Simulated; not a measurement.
Two states of TaCuN₂

```
Ta Cu N
1.0
     3.23170    0.00000    0.00000
    -1.60656    6.00802    0.00000
     0.00000    0.00000   18.84474
Ta Cu N
1 1 2
Direct
  0.87250 0.43210 0.54895
  0.18395 0.96085 0.47003
  0.31812 0.32991 0.48935
  0.95325 0.65343 0.45105
```

Level: PBE, dipole correction along c with an applied field of 0.138 V/Å; 420 eV; 6×3×1 (shifted by 0, 0.5, 0 steps) mesh; fermi-dirac occupations (width 0.1 eV); the program, fixed geometry.

State A: N4 down (collinear spin). State B: N4 up (collinear spin).

Compare the two self-consistent states.

State A is lower by 13.7 meV an atom at zero smearing; in free energy at this smearing B lies +12.2 meV an atom from A.

```tsv
state	free energy (meV/atom)	largest moment in a small sphere (μB)	net moment (μB/cell)	gap on mesh (eV)	pressure (GPa)	largest force (eV/Å)
A	0.0	0.69	0.03	0.40	-3.9	7.98
B	12.2	0.62	1.83	0.14	-3.9	8.00
```

Origin: a slab in vacuum, so it need not be a known compound. Caveats: the exchange-correlation potential is rough where the density is thin; an odd or shifted mesh can miss the band edges, so this level's true gap may be smaller; atoms or cell far from equilibrium; stress is the mean over slab and vacuum; the k mesh is coarse if the cell is a metal; the gap is not wide against the smearing.

Time and hardware: of two timed runs behind this (inputs of 4 atoms), the shorter needed 1.7 min of wall time and the longer 1.8 min, on one thread (processor not recorded). The program was a development build.
